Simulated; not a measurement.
Theory: DFT PBE, scalar-relativistic, plane waves, PAW. All cells share a 420 eV cutoff and Γ-centred k meshes spaced at most about 0.3 Å⁻¹ (2π included). No spin polarisation.

These are static total energies at zero pressure.

Question: Order these relaxed structures of CdF2 by energy, lowest first, with the energy over the lowest of them.
1.

```xyz
12
Lattice="5.8641 0.0000 0.0000 0.0000 3.6915 0.0000 0.0000 0.0000 7.2026" Properties=species:S:1:pos:R:3 pbc="T T T"
Cd    4.3551    0.9229    0.6919
Cd    1.4231    0.9229    2.9094
Cd    1.5090    2.7687    6.5107
Cd    4.4410    2.7687    4.2932
F     3.7171    0.9229    2.9472
F     0.7851    0.9229    0.6541
F     2.1470    2.7687    4.2554
F     5.0790    2.7687    6.5485
F     2.9165    0.9229    6.1076
F     5.8486    0.9229    4.6964
F     2.9476    2.7687    1.0951
F     0.0155    2.7687    2.5062
```

2.

```xyz
6
Lattice="4.2955 0.0000 0.0000 0.0000 4.2955 0.0000 0.0000 0.0000 8.5177" Properties=species:S:1:pos:R:3 pbc="T T T"
Cd    0.0000    0.0000    0.0000
Cd    0.0000    0.0000    4.2589
F     2.1477    0.0000    0.0000
F     0.0000    2.1477    4.2589
F     0.0000    0.0000    2.1294
F     0.0000    0.0000    6.3883
```

3.

```xyz
6
Lattice="1.7928 1.0351 8.4301 -1.7928 1.0351 8.4301 0.0000 -2.0701 8.4301" Properties=species:S:1:pos:R:3 pbc="T T T"
Cd    0.0000    0.0000    0.0000
Cd    0.0000    0.0000   12.6451
F     0.0000    0.0000    3.2429
F     0.0000    0.0000   22.0474
F     0.0000    0.0000    7.4654
F     0.0000    0.0000   17.8248
```

Answer: 1 (0 meV/atom), 3 (14 meV/atom), 2 (262 meV/atom). Forms: cell 1 cotunnite type, Pnma; cell 3 R-3m; cell 2 P4_2/mmc. Counting F atoms around Cd (those within 1.25 times the shortest such distance or 1.15 times the sum of covalent radii, 1.27 where that leaves under three): cell 1 has Cd 7; cell 3 has Cd 6; cell 2 has Cd 4. Origin: cell 1, reached from a Materials Project cell; cell 2 and cell 3, invented. The lowest form computed isn't among them: it has the fluorite type, space group Fm-3m (No. 225), 13.7 Å³/atom, is reached from a cell as deposited in COD and lies 46 meV/atom below the best shown.

Weakly bound directions are ill-defined at this level, which has no dispersion term (R-3m), and this can change margins and order among such cells. Cells relaxed within their symmetry can be saddle points. Some candidate types were left out of the draw beforehand, so a known form may be missing.
